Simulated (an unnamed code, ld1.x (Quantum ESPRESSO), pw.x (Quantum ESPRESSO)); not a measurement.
**From atom to crystal: TM potential for rhenium (Re)**

rhenium, norm-conserving Troullier–Martins (Kleinman–Bylander form), made with ld1.x (Quantum ESPRESSO) 7.5 (PBE, scalar-relativistic). Core [Xe] 4f14, reference 5d5 6s1 6p0 (charge +1). Waves: 6p (bound, empty): rc 2.75 bohr; 5d (bound): rc 1.65 bohr; 6s (bound): rc 2.50 bohr. Local part: the s channel. Core correction: a·sin(br)/r model core inside 1.35 bohr.

Crystal test: fcc Re in pw.x 7.5, no spin, 14³ k-points, Fermi–Dirac smearing 0.01 Ry, cutoffs 60/240 Ry. The reference is all-electron LAPW (unnamed code) with the same functional, mesh and smearing; V0 and B0 come from Birch–Murnaghan fits to the pressures at five volumes. Errors are pseudo minus all-electron; Δ is the rms difference of the E(V) curves that follow from these fits, minima aligned, over ±6 % about the mean V0. Mesh and smearing are coarse, so the numbers serve the comparison and aren't converged zero-temperature values; the lattice is a test structure that the element need not adopt.

```csv
V (Å³/atom),P all-electron (GPa),P pseudo (GPa)
14.246,21.20,33.77
14.621,10.13,21.39
14.996,0.45,10.57
15.371,-8.00,1.13
15.746,-15.36,-7.12
```

All-electron: a0 = 3.916 Å (V0 = 15.01 Å³/atom), B0 = 359.1 GPa.

Pseudopotential: mean pressure error (GPa): +10.26; a0 (Å): 3.951; a0 error (%): +0.89; B0 error (%): -0.7; Δ (meV/atom): 31.9. The largest radius (2.75 bohr) exceeds half the bond length (2.62 bohr), so the spheres overlap, which is one possible source of error among others. This is a poor potential for the solid.

Question: At the middle volume, how do free energy and pressure move when the wave cutoff is lowered (ecutrho kept at four times it)?

Answer:

```
cutoff (Ry)  shift of F (meV/atom)  shift of P (GPa)
         27                 +429.6            -26.29
         36                  +17.0             -0.64
         48                   +8.0             +0.06
```

The run at the middle volume (104 k-points, 9 iterations) took about 15 s on one core of a shared host (Neoverse-N1, 64 threads, 124 GiB, load 60).
